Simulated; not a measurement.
The calculation used DFT PBE, scalar-relativistic, plane waves, PAW, and for the lanthanide a 4f-in-core norm-conserving potential. Settings: cutoff 690 eV, Γ-centred meshes spaced at most about 0.3 Å⁻¹, and about 0.25 Å⁻¹ or finer for metals (2π included), Gaussian smearing. No spin polarisation in the final relaxations.

These are static total energies at zero pressure.

Two forms of SmAl2Se were relaxed alike.

A.

```
CELL_PARAMETERS angstrom
2.59679 1.49926 5.03900
-2.59679 1.49926 5.03900
0.00000 -2.99851 5.03900
ATOMIC_POSITIONS crystal
Sm 0.00000 0.00000 0.00000
Al 0.66354 0.66354 0.66354
Al 0.33646 0.33646 0.33646
Se 0.50000 0.50000 0.50000
```

B.

```
CELL_PARAMETERS angstrom
4.78763 0.00000 0.00000
-2.39381 4.14621 0.00000
0.00000 0.00000 5.48126
ATOMIC_POSITIONS crystal
Sm 0.00000 0.00000 0.50000
Al 0.33333 0.66667 0.00000
Al 0.66667 0.33333 0.00000
Se 0.00000 0.00000 0.00000
```

Question: Which would you expect to be lower, and how large is the difference?

Answer: They are level within the accuracy (4 meV/atom apart, with A the lower in these runs). A has space group R-3m (No. 166), 29.4 Å³/atom and no gap on its mesh; B has space group P6/mmm (No. 191), 27.2 Å³/atom and no gap. In A, Sm is surrounded by 6 Al at 3.00 Å; around Al lie 1 Se at 2.47 Å, 3 Sm at 3.00 Å and 3 Al at 3.00 Å; Se has 2 Al at 2.47 Å and 6 Sm at 3.92 Å. In B, around Sm lie 2 Se at 2.74 Å and 12 Al at 3.89 Å; Al is surrounded by 3 Se at 2.76 Å and 3 Al at 2.76 Å; Se is surrounded by 2 Sm at 2.74 Å and 6 Al at 2.76 Å. Both come from invented guesses. A third cell relaxed alike, in P4/mmm, lies 0.32 eV/atom below the lower of the two.

For metals, differences of a few meV/atom aren't resolved. In R-3m, P6/mmm an odd number of valence electrons (the lanthanide is held trivalent, its 4f shell in the core) allows no gap without spin; another valence of the lanthanide, a larger cell or a magnetic state could open one. A magnetic state wasn't ruled out in cells without spin, among them R-3m, P6/mmm. Cells relaxed within their symmetry can be saddle points.

The lanthanide is trivalent by construction, without f bands, f moments or other valences.

Cost: 3 of the runs behind this (PBE cell relaxation; inputs of 4 atoms) took 80 s to 3.1 min of wall time each, on one thread of Arm Neoverse V2. Launch command: `dft run input.yaml --threads 1 --pin off --max-ram 2560MiB --backend cpu --events-out ev --progress --plain --runs-dir out`. The hosts were shared, and the program was a development build.
